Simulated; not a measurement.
Ce2O2S-type Gd2SeO2

Method: r²SCAN, scalar-relativistic; collinear spin; PAW, 500 eV, Γ-centred 8×8×4 mesh, 0.05 eV Gaussian smearing. The datasets are the program's generated set soft_2.

```
CELL_PARAMETERS angstrom
3.89151 0.00000 0.00000
-1.94576 3.37015 0.00000
0.00000 0.00000 6.87710
ATOMIC_POSITIONS crystal
Gd 0.33333 0.66667 0.28985
Gd 0.66667 0.33333 0.71015
O 0.33333 0.66667 0.62505
O 0.66667 0.33333 0.37495
Se 0.00000 0.00000 0.00000
```

The start was a prototype's sites filled with these elements; the Crystallography Open Database holds the compound in this structure.

Magnetic state: ferromagnetic, site spin moments Gd 6.86 μB.

The cell is relaxed to zero pressure at this level.

Elastic constants come from the stress of slightly strained cells with relaxed atoms, in GPa, Voigt order xx, yy, zz, yz, xz, xy in the Cartesian frame of the vectors above.

```
187.6  79.9  72.5  -0.8   0.0   0.0
 79.9 187.6  72.5   0.8   0.0   0.0
 72.5  72.5 195.5   0.0   0.0   0.0
 -0.8   0.8   0.0  73.8   0.0   0.0
  0.0   0.0   0.0   0.0  73.8  -0.8
  0.0   0.0   0.0   0.0  -0.8  53.9
```

Question: Work out the Voigt, Reuss and Hill moduli.

Answer: Voigt: K = (C11 + C22 + C33 + 2(C12 + C13 + C23))/9 = 113 GPa, G = (C11 + C22 + C33 − C12 − C13 − C23 + 3(C44 + C55 + C66))/15 = 63 GPa. Reuss, from the compliances S = C⁻¹: K = 113 GPa, G = 62 GPa. Hill means: K = 113 GPa, G = 63 GPa.

Question: And Young's modulus, Poisson's ratio, Pugh's ratio and the anisotropy?

Answer: E = 9KG/(3K + G) = 159 GPa, ν = (3K − 2G)/(6K + 2G) = 0.27, K/G = 1.81 (over the 1.75 that Pugh's rule, made for metals, takes as the line between brittle and ductile), universal anisotropy index 5G_V/G_R + K_V/K_R − 6 = 0.10. The eigenvalues of C are 54, 74, 74, 108, 123, 340 GPa, all positive.

Question: What sound velocities and Debye temperature follow for a polycrystal?

Answer: With a density of 7.833 g/cm³ (mean mass 85.1 u, 18.04 Å³/atom), K = 113.4 and G = 62.7 GPa from the unrounded constants, v_l = √((K + 4G/3)/ρ) = 5020 m/s and v_t = √(G/ρ) = 2830 m/s. The mean [(1/v_l³ + 2/v_t³)/3]^(−1/3) is 3150 m/s, and θ_D = (ħ/k_B)(6π²/V)^(1/3) v_m ≈ 360 K, with V the volume an atom. This is the low-temperature, elastic estimate.

The equation of state, an independent route, gives B0 = 113 GPa; its match is the Reuss value, 113 GPa, which holds for uniform pressure.

Cost: 10 min on 4 threads of Arm Neoverse V1, on a shared host, peak memory 1.3 GiB.

 Scalar-relativistic only: spin–orbit splittings of the heavy atoms' levels are missing. Site moments are of spin, integrated over atomic spheres.
